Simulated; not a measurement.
## Formation energy of EuS in the PbO-type structure

Method: PBE, scalar-relativistic; collinear spin; PAW, 420 eV, 8×8×10 k-mesh, Gaussian smearing of 0.05 eV; PAW files: the program's generated set soft_2.

This is a trial structure: such lanthanide and actinide compounds mostly take the rock-salt structure.

The structure is tetragonal, space group P4/nmm (No. 129). Conventional cell: a = 5.071 Å, b = 5.071 Å, c = 3.606 Å, α = 90.00°, β = 90.00°, γ = 90.00°. Eu (site symmetry 4mm) has 8 S at 2.97 to 3.26 Å as nearest neighbours. S (site symmetry -4m2) is surrounded by 8 Eu at 2.97 to 3.26 Å. (Shells end 15 % past the nearest neighbour.)

The elements were computed in their standard states with the same datasets, cutoff and functional. The compound's run is ferromagnetic, with site spin moments Eu 6.80; S -0.06 μB. Absolute energies hang on the potentials; compare differences alone.

Energy of the relaxed cell (4 atoms, smearing extrapolated to zero): -19344.467 eV. Elements, in eV/atom: Eu -8766.469, S -902.059.

Task: What is the formation energy?

Result: [-19344.467 − (2 × -8766.469 + 2 × -902.059)] / 4 = -1.85 eV/atom, or -179 kJ per mole of atoms.

The value is for 0 K, without zero-point energy. Uncorrected semilocal values for oxides, chalcogenides and halides often miss by tenths of an eV an atom. A negative value shows stability against the elements alone, not against other compounds or structures.

Bader charges against formal ones: Eu +1.36 (+2), S −1.36 (−2). The cations give up 68 % of the formal charge; Bader charges stay under formal ones because the anions' density reaches into the cations' basins.

Formal charges Eu²⁺, S²⁻ leave Eu²⁺ with an open 4f⁷ shell. Exchange should fill one spin channel of a half-filled shell and leave an insulator, so a metal points to the functional or the structure. The run still finds no gap: within 0.1 eV of the Fermi level the projected states are 83 % Eu 4f.

Without a U or exact exchange the f states pile up at the Fermi level, so the metal found here may be the functional's error. Scalar-relativistic only: spin–orbit splittings of the heavy atoms' levels are missing. The run wasn't fully tested for a lower electronic state. Site moments are of spin, integrated over atomic spheres.

Time and hardware: the run behind this (4 atoms in its input, 2 SCF iterations) took 93 s (wall time) on 2 threads of Arm Neoverse V2, with a peak memory of 1.3 GiB. Launch command: `dft run input.yaml --threads 2 --pin off --max-ram 2662MiB --backend cpu --events-out ev --progress --plain --runs-dir out`. The host was shared with other jobs. The program was a development build.
